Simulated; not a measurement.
All numbers below come from DFT PBE, scalar-relativistic, plane waves, PAW. Settings: cutoff 420 eV, Γ-centred meshes spaced at most about 0.3 Å⁻¹, and about 0.25 Å⁻¹ or finer for metals (2π included), Gaussian smearing. No spin polarisation.

Temperature and zero-point effects are left out.

Two relaxed structures of BaY3Si:

A.

Space group P-6m2 (No. 187). a = 4.714 Å, b = 4.714 Å, c = 8.921 Å, α = 90.00°, β = 90.00°, γ = 120.00°
```
atom  site  symmetry       x       y       z
  Ba    1f      -6m2  0.6667  0.3333  0.5000
   Y    1d      -6m2  0.3333  0.6667  0.5000
   Y    2i       3m.  0.6667  0.3333  0.1661
  Si    1c      -6m2  0.3333  0.6667  0.0000
```

B.

Space group Pmma (No. 51). a = 10.993 Å, b = 5.456 Å, c = 5.852 Å, α = 90.00°, β = 90.00°, γ = 90.00°
```json
{"atom": "Ba", "site": "2a", "symmetry": ".2/m.", "x": "0.5000", "y": "0.0000", "z": "0.0000"}
{"atom": "Y", "site": "2f", "symmetry": "mm2", "x": "0.2500", "y": "0.5000", "z": "0.8829"}
{"atom": "Y", "site": "2d", "symmetry": ".2/m.", "x": "0.5000", "y": "0.5000", "z": "0.5000"}
{"atom": "Y", "site": "2e", "symmetry": "mm2", "x": "0.2500", "y": "0.0000", "z": "0.4978"}
{"atom": "Si", "site": "2f", "symmetry": "mm2", "x": "0.2500", "y": "0.5000", "z": "0.3644"}
```

Problem. Which would you expect to be lower, and how large is the difference?

Solution. B is lower, by 1.01 eV/atom. A has space group P-6m2 (No. 187), 34.3 Å³/atom and no gap on its mesh; B has space group Pmma (No. 51), 35.1 Å³/atom and no gap. In A, Ba is surrounded by 3 Y at 2.72 Å, 2 Y at 2.98 Å and 6 Ba at 4.71 Å; Y on a site of symmetry -6m2 has 3 Ba at 2.72 Å and 6 Y at 4.04 Å; Si has 6 Y at 3.10 Å; 1 more site not described. In B, Ba has 12 Y at 3.93–4.02 Å and 4 Si at 4.42 Å; Y on a site of symmetry mm2 has 1 Si at 2.82 Å, 1 Si at 3.03 Å, 4 Y at 3.54–3.55 Å and 4 Ba at 3.93 Å; around Si lie 5 Y at 2.82–2.86 Å, 1 Y at 3.03 Å and 4 Ba at 4.42 Å; 2 more sites not described. Origin: A, invented; B, invented, then shaken at random and relaxed again.

Cells relaxed within their symmetry can be saddle points.
